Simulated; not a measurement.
**What a trial cell of PPd3 relaxes into**

All numbers below come from an electronic-structure code, DFT PBE, scalar-relativistic, plane waves, PAW. Cutoff 420 eV, Γ-centred k mesh, Gaussian smearing, no spin polarisation in the final step.

The start puts PPd3 on the BiF3 (D0_3) structure type (Fm-3m, No. 225), with P in place of Bi, Pd in place of F, at a guessed volume.

```
P Pd
1.0
     0.00000    3.13167    3.13167
     3.13167    0.00000    3.13167
     3.13167    3.13167    0.00000
P Pd
1 3
Direct
  0.00000 0.00000 0.00000
  0.50000 0.50000 0.50000
  0.25000 0.25000 0.25000
  0.75000 0.75000 0.75000
```

Steps on the 6×6×6 mesh (4 atoms). 4 of 4 steps are shown, and the free energy counts from the last. Trial steps that were taken back and renewals of the plane-wave basis can be among the rows.

```json
{"step": "1", "ΔF (meV/atom)": "9.7", "V (Å³/atom)": "15.36", "P (GPa)": "-5.38"}
{"step": "2", "ΔF (meV/atom)": "4.0", "V (Å³/atom)": "14.45", "P (GPa)": "4.07"}
{"step": "3", "ΔF (meV/atom)": "-0.2", "V (Å³/atom)": "14.82", "P (GPa)": "-0.30"}
{"step": "4", "ΔF (meV/atom)": "0.0", "V (Å³/atom)": "14.82", "P (GPa)": "-0.28"}
```

A final relaxation ran on a 14×14×14 mesh. The relaxed crystal, Fm-3m (No. 225):

```cif
data_structure
_symmetry_space_group_name_H-M 'Fm-3m'
_symmetry_Int_Tables_number 225
_cell_length_a 6.1834
_cell_length_b 6.1834
_cell_length_c 6.1834
_cell_angle_alpha 90.000
_cell_angle_beta 90.000
_cell_angle_gamma 90.000
_cell_volume 236.42
loop_
_atom_site_label
_atom_site_type_symbol
_atom_site_symmetry_multiplicity
_atom_site_Wyckoff_symbol
_atom_site_fract_x
_atom_site_fract_y
_atom_site_fract_z
_atom_site_occupancy
P1 P 4 a 0.00000 0.00000 0.00000 1
Pd1 Pd 4 b 0.50000 0.00000 0.00000 1
Pd2 Pd 8 c 0.25000 0.75000 0.75000 1
```

- Volume per atom: 14.78 Å³
- Density: 9.84 g/cm³
- Energy over the elements: -0.11 eV/atom
- Gap on the 14×14×14 mesh: 0 eV (a metal)

Energies over the elements count from the elements' standard structures at the same level, with no empirical corrections.

The final run used a 14×14×14 mesh on its 4-atom cell and 0.10 eV smearing. For metals, differences of a few meV/atom aren't resolved.

A structure relaxed within its symmetry needn't be a true minimum.

Cost: 3 runs of about 0.68 core-minutes in all, on Intel Xeon 6975P-C (Granite Rapids) (shared hosts).